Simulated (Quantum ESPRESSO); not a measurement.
**TaC: equation of state with PBEsol**

The system is TaC.

```
Ta C
1.0
     3.05152    0.00000    0.00000
    -1.52576    2.64269    0.00000
     0.00000    0.00000    2.87834
Ta C
1 1
Direct
  0.66667 0.33333 0.00000
  0.33333 0.66667 0.50000
```

The cell was built by a generator and needn't be a form met in nature.

- Program: Quantum ESPRESSO 7.5
- Task: equation of state
- Functional: PBEsol
- Potentials or basis: PseudoDojo 0.4.1 SR PBEsol standard
- Cutoff: 1116 eV
- Density cutoff: 4463 eV
- k mesh: 10 × 10 × 9
- Occupations: fermi-dirac, width 0.05 eV
- Spin: no spin polarisation

| Quantity | Value |
| --- | --- |
| Equilibrium volume | 11.31 Å³/atom |
| Bulk modulus at fixed shape and positions | 311 GPa |
| Pressure derivative of the bulk modulus | 4.1 |

Energy against volume, from the lowest point:
| volume (Å³/atom) | energy (meV/atom) |
| --- | --- |
| 10.909 | 14.67 |
| 11.142 | 2.32 |
| 11.374 | 0.00 |
| 11.606 | 6.64 |
| 11.838 | 21.44 |
| 12.070 | 43.59 |
| 12.302 | 72.28 |

All runs of the series together: 8.9 min on 1 thread of Intel(R) Xeon(R) Processor @ 2.70GHz (shared host).

Caveat: the cell was scaled at fixed shape and fractional positions, which overstates the stiffness of a crystal with free parameters, most of all of layers and chains. Spin-orbit coupling is left out, which matters for the levels of Ta.
